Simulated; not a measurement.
A crystal relaxed with r2SCAN in a plane-wave code has space group Fm-3m (No. 225) and a = 11.068 Å.

```csv
atom,site,x,y,z
Cs,8c,0.2500,0.7500,0.7500
Xx,4a,0.0000,0.0000,0.0000
In,4b,0.5000,0.0000,0.0000
Br,24e,0.7440,0.0000,0.0000
```

r2SCAN gives a direct gap of 0.76 eV at Γ. HSE06 gives a direct gap of 1.35 eV at Γ. Meshes: r2SCAN 4×4×4, HSE06 2×2×2. r2SCAN's ε∞ is 4.1 in all directions.

Question: Which element is Xx?
A. Li
B. Cu
C. Ag
D. Au

Answer: C. Xx is Ag: Cs2AgInBr6 in the elpasolite structure. Around Cs lie 12 Br at 3.91 Å; around Ag lie 6 Br at 2.83 Å; around In lie 6 Br at 2.70 Å; around Br lie 1 In at 2.70 Å and 1 Ag at 2.83 Å and 4 Cs at 3.91 Å.

These are computed values for a spin-unpolarised cell that may be hypothetical; none is a measurement.

Spin-orbit coupling is left out, which matters wherever the heavy atoms make up the band edges.

The meshes of the hybrids are coarse, so their gaps aren't converged to the digits shown.

The PAW potentials are those of the set soft_1; totals can't be set beside those of other sets.

Time and hardware: 7 timed runs behind this (inputs of 10 atoms) took 10 s to 3.4 min of wall time each (median 34 s), on 4 threads of Intel Xeon Platinum 8375C (Ice Lake). The hosts were shared with other jobs. The program was a development build.
